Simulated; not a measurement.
**BiSBr: a short molecular-dynamics run**

What does BiSBr do over 60 steps of 1 fs under a Langevin thermostat at 100 K? The cell is a randomly packed cell of 12 atoms, taken as it stands, without a relaxation.

Program: an electronic-structure code. Level of theory: DFT PBE, plane waves, PAW, scalar-relativistic, no spin polarisation. These are calculated values, not measurements.

### 1 The structure to begin with

The cell holds 12 atoms (Bi4Br4S4): a = 7.292 Å, b = 7.316 Å, c = 6.812 Å, α = 94.92°, β = 76.96°, γ = 80.51°.

Structure file:

```
Bi S Br
1.0
     7.02897    0.89892    1.71904
     0.55960    7.23157   -0.95587
    -0.11050    0.31667    6.80383
Bi S Br
4 4 4
Direct
  0.24974 0.17253 0.47217
  0.68482 0.27023 0.47286
  0.42939 0.66751 0.76976
  0.86865 0.30962 0.88594
  0.05721 0.90382 0.72363
  0.99657 0.56699 0.55209
  0.62036 0.64721 0.30063
  0.93832 0.68432 0.00075
  0.99002 0.89436 0.33494
  0.42191 0.39319 0.11133
  0.65063 0.97153 0.91924
  0.22485 0.07721 0.01424
```

### 2 The run

input.yaml reads:

```yaml
crystal:
  lattice:
    - [7.028969, 0.898918, 1.719043]
    - [0.559598, 7.231569, -0.955868]
    - [-0.110503, 0.316672, 6.803832]
  atoms:
    - { symbol: Bi, position: [0.249736, 0.172532, 0.472172] }
    - { symbol: Bi, position: [0.684816, 0.270232, 0.472865] }
    - { symbol: Bi, position: [0.429385, 0.667509, 0.76976] }
    - { symbol: Bi, position: [0.868655, 0.309624, 0.885937] }
    - { symbol: S, position: [0.057212, 0.90382, 0.72363] }
    - { symbol: S, position: [0.99657, 0.566986, 0.552092] }
    - { symbol: S, position: [0.620362, 0.647212, 0.300631] }
    - { symbol: S, position: [0.938316, 0.684319, 0.000747] }
    - { symbol: Br, position: [0.990022, 0.894358, 0.334937] }
    - { symbol: Br, position: [0.421909, 0.393186, 0.111334] }
    - { symbol: Br, position: [0.650632, 0.971527, 0.919235] }
    - { symbol: Br, position: [0.224848, 0.077207, 0.014243] }
kpoints:
  mp_grid: { grid: [2, 2, 2] }
magnetization:
  spin_polarized: false
scf:
  occupations: { method: cold, width: 0.15 }
hamiltonian:
  pseudopotentials: { kind: paw }
  xc: pbe
basis:
  ecutwfc: 420
md:
  timestep: 1.0
  n_steps: 60
  ensemble: nvt_langevin
  temperature: 100.0
  initial_velocities: maxwell_boltzmann
  seed: 170083
```

Launch:

```console
$ dft run input.yaml --threads 2 --pin off --max-ram 2560MiB --backend cpu --events-out ev --progress --plain --runs-dir out
```

What it wrote, shortened:

```text
Warning: md: disabling space-group detection — thermal motion breaks the input geometry's symmetry, so no spatial operation reduces the k-mesh or symmetrises the density; time reversal is kept, so that k and −k are solved as one point where they differ and the mesh holds both, and exact [...]
Warning: RAYON_NUM_THREADS=2 ignored (pool sized by the plan → 2); use --threads N
[...]
Pseudopotentials: kind: paw
Pseudopotential: Bi, paw, valence charge 15, recommended cutoff 420 eV (normal), Bi.paw
Pseudopotential: S, paw, valence charge 6, recommended cutoff 420 eV (normal), S.paw
Pseudopotential: Br, paw, valence charge 7, recommended cutoff 420 eV (normal), Br.paw
Functional definition: PBE
[...]
Crystal: 12 atoms, lattice volume = 346.320 Å³
Basis set: ecut = 420 eV, 6777 PW (Γ), exchange–correlation on 100×100×96 points (8 copies of the dense FFT grid, shifted against one another)
Bands: 68, of which v1, the nominal top of the filled ones, is band 56 counted from 1 (55 counted from 0)
Symmetry: 1 space group operations
k-points: 8
[...]
SCF iter   1: F=—  HF=-64322.915859 eV  |F-HF|=—  |Δ(HF+E_count)|=         —  Δρ=3.95e-3  dr2=8.56e-2  ethr=1.77e-3  ⟨swp⟩=8.1  Hψ=2181  notcnv=0
[...]
md step     0: t =     0.00 fs  T =    91.7 K  F+E_penalty+E_count = -64322.89889691 eV  E_kin = 0.142186 eV  (9 SCF iters)
[...]
md step     5: t =     5.00 fs  T =   104.8 K  F+E_penalty+E_count = -64322.91144381 eV  E_kin = 0.162549 eV  (4 SCF iters)
[...]
md step    10: t =    10.00 fs  T =   168.7 K  F+E_penalty+E_count = -64323.00034873 eV  E_kin = 0.261698 eV  (6 SCF iters)
[...]
md step    15: t =    15.00 fs  T =   250.7 K  F+E_penalty+E_count = -64323.15205794 eV  E_kin = 0.388887 eV  (4 SCF iters)
[...]
md step    18: t =    18.00 fs  T =   320.4 K  F+E_penalty+E_count = -64323.27005857 eV  E_kin = 0.496962 eV  (4 SCF iters)
md step    19: t =    19.00 fs  T =   336.0 K  F+E_penalty+E_count = -64323.31335176 eV  E_kin = 0.521215 eV  (4 SCF iters)
```

### 3 More of the same log

The log, continued, shortened:

```text
md step    20: t =    20.00 fs  T =   362.9 K  F+E_penalty+E_count = -64323.35915119 eV  E_kin = 0.562915 eV  (7 SCF iters)
[...]
md step    30: t =    30.00 fs  T =   634.6 K  F+E_penalty+E_count = -64323.93837774 eV  E_kin = 0.984397 eV  (7 SCF iters)
[...]
md step    40: t =    40.00 fs  T =  1005.7 K  F+E_penalty+E_count = -64324.69878868 eV  E_kin = 1.560018 eV  (7 SCF iters)
[...]
md step    50: t =    50.00 fs  T =  1261.0 K  F+E_penalty+E_count = -64325.46848578 eV  E_kin = 1.955984 eV  (8 SCF iters)
[...]
md step    59: t =    59.00 fs  T =  1257.4 K  F+E_penalty+E_count = -64325.75389547 eV  E_kin = 1.950339 eV  (5 SCF iters)
[...]
md step    60: t =    60.00 fs  T =  1211.4 K  F+E_penalty+E_count = -64325.74450713 eV  E_kin = 1.879032 eV  (8 SCF iters)
NSCF: frozen V_eff on 8 k-points
[...]
SCF converged after 8 iterations
[...]
Entropy (-TS):   0.012956 eV (1.080 meV/atom)
Fermi energy:    6.394524 eV
Step filling:    the computed levels leave a gap of 0.0556 eV = 0.4 smearing widths at the electron count; against every level under it full and every level over it empty, smearing changes F+E_penalty+E_count by +5.505 meV and its σ→0 estimate by +1.187 meV
[...]
--- Forces (eV/Å), atoms counted from 1 ---
  atom   1  Bi     1.55241790    -0.31938835    -0.92249542
  atom   2  Bi    -0.52013725    -0.29797464     0.13837859
  atom   3  Bi    -0.51674610     0.43205436     1.25988042
  atom   4  Bi    -1.47676780    -0.33766194     1.32973339
  atom   5  S     -0.02237704     0.50038733    -0.26050725
  atom   6  S      0.52500622     0.46733542     0.00380625
  atom   7  S      0.69992043     0.22316287    -0.98520985
  atom   8  S      0.29928268    -0.20637777    -0.12640268
[...]
--- Band table (eV; the first three rows and the last of 8) ---
[...]
--- MD trajectory: 60 steps, t = 0.0 → 60.0 fs ---
  final state: T = 1211.4 K   F+E_penalty+E_count = -64325.74450713 eV   E_kin = 1.879032 eV
```

Run time: 3.8 min. Hardware: 2 threads of Arm Neoverse V1, shared host; peak memory 0.82 GiB.

### 4 What the atoms did

The trajectory, every 3 steps (energies from step 0); msd is the mean square displacement from the start, the centre of mass held:

```csv
time (fs),T (K),potential energy change (meV/atom),msd S (Å²),msd Br (Å²),msd Bi (Å²)
0.0,92,0.0,0.000,0.000,0.000
3.0,96,0.2,0.000,0.000,0.000
6.0,116,-2.1,0.000,0.000,0.000
9.0,144,-6.5,0.001,0.000,0.000
12.0,211,-13.0,0.001,0.000,0.000
15.0,251,-21.1,0.003,0.001,0.000
18.0,320,-30.9,0.005,0.001,0.001
21.0,391,-42.4,0.008,0.001,0.001
24.0,466,-55.6,0.014,0.002,0.001
27.0,544,-70.4,0.021,0.002,0.001
30.0,635,-86.6,0.030,0.003,0.002
33.0,731,-104.2,0.042,0.004,0.002
36.0,841,-123.1,0.057,0.005,0.002
39.0,985,-143.0,0.076,0.007,0.003
42.0,1032,-163.7,0.100,0.008,0.004
45.0,1165,-184.0,0.128,0.010,0.004
48.0,1255,-203.1,0.163,0.012,0.005
51.0,1249,-219.0,0.202,0.014,0.006
54.0,1301,-230.9,0.246,0.017,0.006
57.0,1276,-237.3,0.294,0.019,0.007
60.0,1211,-237.1,0.346,0.022,0.008
```

time (fs), T (K) and a bar:
```
      0.0         92 
      3.0         96 
      5.0        105 
      8.0        141 #
     10.0        169 ##
     13.0        228 ###
     16.0        275 #####
     18.0        320 ######
     21.0        391 #######
     23.0        441 #########
     26.0        511 ##########
     29.0        614 #############
     31.0        648 ##############
     34.0        768 #################
     37.0        868 ###################
     39.0        985 ######################
     42.0       1032 #######################
     44.0       1127 ##########################
     47.0       1245 ############################
     50.0       1261 #############################
     52.0       1284 #############################
     55.0       1309 ##############################
     57.0       1276 #############################
     60.0       1211 ############################
```

Pair distribution over the second half of the run:

```csv
r (Å),g Bi–S,g Bi–Br
0.68,0.00,0.00
0.84,0.00,0.00
1.00,0.00,0.00
1.16,0.00,0.00
1.32,0.00,0.00
1.48,0.00,0.00
1.64,0.00,0.00
1.80,0.00,0.00
1.96,0.00,0.00
2.12,0.00,0.00
2.28,0.06,0.00
2.44,0.51,0.00
2.60,2.27,0.00
2.76,4.00,0.00
2.92,2.93,0.00
3.08,1.27,1.65
3.24,0.00,9.81
```

First peaks of g(r) (not always the tallest), and, where a minimum follows, the mean number of second-named atoms round a first-named one up to the next minimum:

```csv
pair,peak (Å),height,minimum (Å),neighbours
Bi–S,2.84,4.1,-,-
```

### 5 Snapshots as a file

Positions (Å) and forces (eV/Å):

```xyz
12
Lattice="7.029 0.899 1.719 0.560 7.232 -0.956 -0.111 0.317 6.804" Properties=species:S:1:pos:R:3:forces:R:3 pbc="T T T" time_fs=8.0 T=141 dE=-0.0582
Bi    1.795    1.609    3.483   -0.405    0.645    0.034
Bi    4.916    2.716    4.135   -0.287    1.037   -0.260
Bi    3.303    5.456    5.332   -0.044   -0.138   -0.985
Bi    6.187    3.308    7.219    0.236    0.505   -0.424
S     0.828    6.839    4.157    0.791   -0.263   -0.050
S     7.255    5.165    4.945    0.526   -1.324    1.057
S     4.678    5.324    2.517    0.060   -0.475    1.398
S     6.973    5.793    0.958    0.304   -0.867    0.116
Br    7.411    7.470    3.135   -0.453   -0.348    0.355
Br    3.179    3.258    1.117   -0.137    0.849   -0.232
Br    5.012    7.908    6.436   -0.146   -0.161   -0.492
Br    1.629    0.766    0.407   -0.445    0.540   -0.518
12
Lattice="7.029 0.899 1.719 0.560 7.232 -0.956 -0.111 0.317 6.804" Properties=species:S:1:pos:R:3:forces:R:3 pbc="T T T" time_fs=15.0 T=251 dE=-0.2532
Bi    1.789    1.602    3.489   -0.342    0.651   -0.014
Bi    4.919    2.715    4.134   -0.321    1.025   -0.265
Bi    3.299    5.455    5.325    0.004   -0.128   -1.026
Bi    6.190    3.316    7.213    0.187    0.548   -0.382
S     0.849    6.856    4.161    0.750   -0.171   -0.081
S     7.261    5.143    4.980    0.557   -1.343    1.070
S     4.672    5.311    2.561   -0.004   -0.454    1.473
S     6.971    5.778    0.959    0.315   -0.873    0.092
Br    7.398    7.471    3.147   -0.442   -0.380    0.316
Br    3.184    3.265    1.126   -0.144    0.809   -0.234
Br    5.010    7.911    6.424   -0.093   -0.221   -0.463
Br    1.633    0.771    0.405   -0.468    0.536   -0.485
12
Lattice="7.029 0.899 1.719 0.560 7.232 -0.956 -0.111 0.317 6.804" Properties=species:S:1:pos:R:3:forces:R:3 pbc="T T T" time_fs=22.0 T=415 dE=-0.5592
Bi    1.780    1.596    3.495   -0.243    0.665   -0.086
Bi    4.920    2.714    4.133   -0.370    1.008   -0.270
Bi    3.293    5.452    5.317    0.073   -0.112   -1.069
Bi    6.192    3.326    7.209    0.106    0.592   -0.313
S     0.882    6.870    4.163    0.685   -0.035   -0.116
S     7.274    5.108    5.030    0.592   -1.375    1.089
S     4.665    5.297    2.627   -0.086   -0.434    1.574
S     6.973    5.755    0.966    0.329   -0.869    0.039
Br    7.383    7.467    3.162   -0.415   -0.426    0.275
Br    3.188    3.278    1.130   -0.138    0.744   -0.241
Br    5.006    7.910    6.412   -0.035   -0.294   -0.427
Br    1.633    0.782    0.400   -0.497    0.535   -0.455
12
Lattice="7.029 0.899 1.719 0.560 7.232 -0.956 -0.111 0.317 6.804" Properties=species:S:1:pos:R:3:forces:R:3 pbc="T T T" time_fs=30.0 T=635 dE=-1.0395
Bi    1.770    1.592    3.501   -0.066    0.681   -0.209
Bi    4.921    2.714    4.134   -0.440    0.960   -0.262
Bi    3.287    5.448    5.305    0.185   -0.095   -1.105
Bi    6.194    3.336    7.203   -0.049    0.633   -0.188
S     0.926    6.885    4.164    0.610    0.167   -0.143
S     7.298    5.050    5.097    0.628   -1.412    1.119
S     4.661    5.273    2.729   -0.210   -0.400    1.688
S     6.980    5.717    0.972    0.361   -0.841   -0.067
Br    7.362    7.458    3.182   -0.362   -0.477    0.226
Br    3.189    3.295    1.129   -0.127    0.648   -0.240
Br    5.004    7.907    6.399    0.016   -0.387   -0.384
Br    1.629    0.796    0.391   -0.547    0.524   -0.435
12
Lattice="7.029 0.899 1.719 0.560 7.232 -0.956 -0.111 0.317 6.804" Properties=species:S:1:pos:R:3:forces:R:3 pbc="T T T" time_fs=38.0 T=919 dE=-1.6346
Bi    1.762    1.591    3.509    0.207    0.640   -0.374
Bi    4.920    2.717    4.135   -0.514    0.843   -0.221
Bi    3.279    5.441    5.289    0.320   -0.052   -1.060
Bi    6.197    3.348    7.193   -0.285    0.612    0.027
S     0.977    6.902    4.164    0.533    0.362   -0.170
S     7.333    4.972    5.173    0.651   -1.348    1.102
S     4.652    5.248    2.850   -0.322   -0.347    1.671
S     6.989    5.671    0.974    0.384   -0.784   -0.170
Br    7.337    7.440    3.204   -0.287   -0.504    0.202
Br    3.190    3.316    1.123   -0.123    0.533   -0.215
Br    5.008    7.907    6.385    0.010   -0.454   -0.343
Br    1.617    0.817    0.379   -0.573    0.498   -0.450
12
Lattice="7.029 0.899 1.719 0.560 7.232 -0.956 -0.111 0.317 6.804" Properties=species:S:1:pos:R:3:forces:R:3 pbc="T T T" time_fs=45.0 T=1165 dE=-2.2078
Bi    1.757    1.593    3.515    0.527    0.500   -0.537
Bi    4.920    2.721    4.136   -0.568    0.645   -0.142
Bi    3.271    5.435    5.273    0.378    0.038   -0.823
Bi    6.199    3.361    7.185   -0.565    0.479    0.320
S     1.028    6.922    4.161    0.425    0.504   -0.220
S     7.377    4.885    5.249    0.648   -1.081    0.958
S     4.636    5.227    2.976   -0.331   -0.255    1.400
S     7.004    5.622    0.975    0.377   -0.685   -0.228
Br    7.316    7.423    3.223   -0.223   -0.509    0.221
Br    3.188    3.336    1.120   -0.086    0.426   -0.168
Br    5.012    7.902    6.373   -0.018   -0.498   -0.294
Br    1.600    0.835    0.367   -0.564    0.435   -0.489
12
Lattice="7.029 0.899 1.719 0.560 7.232 -0.956 -0.111 0.317 6.804" Properties=species:S:1:pos:R:3:forces:R:3 pbc="T T T" time_fs=52.0 T=1284 dE=-2.6819
Bi    1.752    1.597    3.519    0.930    0.225   -0.700
Bi    4.919    2.728    4.138   -0.582    0.286   -0.018
Bi    3.266    5.428    5.256    0.214    0.180   -0.200
Bi    6.197    3.373    7.177   -0.929    0.192    0.728
S     1.085    6.952    4.159    0.260    0.570   -0.268
S     7.426    4.790    5.331    0.617   -0.531    0.629
S     4.613    5.205    3.115   -0.104   -0.068    0.663
S     7.022    5.567    0.972    0.345   -0.512   -0.230
Br    7.294    7.405    3.241   -0.159   -0.484    0.272
Br    3.185    3.354    1.118   -0.005    0.354   -0.082
Br    5.014    7.896    6.360   -0.038   -0.540   -0.240
Br    1.581    0.855    0.360   -0.549    0.329   -0.555
12
Lattice="7.029 0.899 1.719 0.560 7.232 -0.956 -0.111 0.317 6.804" Properties=species:S:1:pos:R:3:forces:R:3 pbc="T T T" time_fs=60.0 T=1211 dE=-2.8456
Bi    1.750    1.604    3.520    1.552   -0.319   -0.922
Bi    4.917    2.738    4.139   -0.520   -0.298    0.138
Bi    3.262    5.421    5.236   -0.517    0.432    1.260
Bi    6.193    3.389    7.173   -1.477   -0.338    1.330
S     1.148    6.997    4.149   -0.022    0.500   -0.261
S     7.482    4.675    5.425    0.525    0.467    0.004
S     4.577    5.178    3.270    0.700    0.223   -0.985
S     7.047    5.505    0.956    0.299   -0.206   -0.126
Br    7.270    7.382    3.263   -0.071   -0.413    0.355
Br    3.180    3.373    1.121    0.093    0.322    0.034
Br    5.012    7.885    6.342   -0.059   -0.567   -0.190
Br    1.558    0.878    0.353   -0.504    0.197   -0.637
```

### 6 Outcome

```
                             quantity                            value
                               length                 60 steps of 1 fs
     temperature, first and last step                    92 and 1211 K
             temperature, second half  mean 1076 K, from 635 to 1320 K
        potential energy, second half     -177 meV/atom from the start
mean square displacement, second half   S 0.151, Br 0.011, Bi 0.004 Å²
```

What this shows: Against a set 100 K the second half averages 1076 K, going from 635 to 1211 K over that half; the potential energy of that half lies 177 meV/atom under the start, so the atoms have moved to lower-lying arrangements, and the energy set free heats the cell. Over the second half S atoms stand 0.4 Å (root mean square) from where they began, and the farthest move is 0.8 Å. Averages from a run of 60 fs with 12 atoms are rough. The k-mesh is coarse.
